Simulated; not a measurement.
All numbers below come from DFT PBE, scalar-relativistic, plane waves, PAW. All cells share a 420 eV cutoff and Γ-centred k meshes spaced at most about 0.3 Å⁻¹ (2π included). No spin polarisation.

Energies over the elements count from the elements' standard structures at the same level (N₂ as a molecule), with no fitted energy shifts.

These are static total energies at zero pressure. Larger cells and other orderings weren't all tried, so the list isn't exhaustive. Kohn–Sham gaps at this level usually fall short of measured ones.

A search for Y₃AlN₄ gave 5 distinct relaxed structures. Coordination counts N atoms around Al and Y (those within 1.25 times the shortest such distance or 1.15 times the sum of covalent radii; a plus sign parts nearer from farther groups; a slash parts the counts of unlike sites). Cells relaxed within their symmetry can be saddle points.

Task: Which structure of Y₃AlN₄ came out lowest?

Result: The one with Y and Al ordered on rock salt sites, space group Fmm2 (No. 42), reached from: a relaxed cell, shaken at random and relaxed again. It has a = 6.959 Å, b = 9.130 Å, c = 6.984 Å, 13.9 Å³/atom, a gap of 0.98 eV on the mesh. Y on a site of symmetry 2 is surrounded by 4 N at 2.31–2.39 Å, 2 N at 2.55 Å and 2 Al at 3.21 Å; around Y on a site of symmetry mm2 lie 4 N at 2.37–2.44 Å, 2 N at 2.61 Å and 1 Al at 3.17 Å; Al is surrounded by 2 N at 1.92 Å, 2 N at 2.17 Å, 2 N at 3.07 Å and 5 Y at 3.17–3.21 Å; N on its first site is surrounded by 1 Al at 1.92 Å, 3 Y at 2.31–2.37 Å and 1 Y at 2.61 Å; 1 more site not described. Its energy over the elements is −1.393 eV/atom. It lies below the elements, which doesn't yet make it stable against other compounds or structures. An observed structure of this formula, if there is one, may be missing.

```
Y Al N
1.0
     0.00000    4.56519    3.49188
     3.47942    0.00000    3.49188
     3.47942    4.56519    0.00000
Y Al N
3 1 4
Direct
  0.26115 0.26115 0.23885
  0.76115 0.76115 0.73885
  0.50975 0.50975 0.49025
  0.05551 0.05551 0.94449
  0.98525 0.43792 0.01476
  0.43792 0.98525 0.56208
  0.22800 0.76111 0.23889
  0.76111 0.22800 0.77200
```

Task: How much higher is the P4/mmm structure with 13.6 Å³/atom and coordination Y 1+5/6, Al 2+4 (reached from: Y and Al ordered on rock salt sites)?

Result: 44 meV/atom. Its gap on the mesh is 0.28 eV.

Task: How much higher is the Cmmm structure with 13.4 Å³/atom and coordination Y 6, Al 4+2 (reached from: Y and Al ordered on rock salt sites)?

Result: 46 meV/atom. Its gap on the mesh is 0.47 eV.

Some candidate types were left out of the draw beforehand, so a known form may be missing.
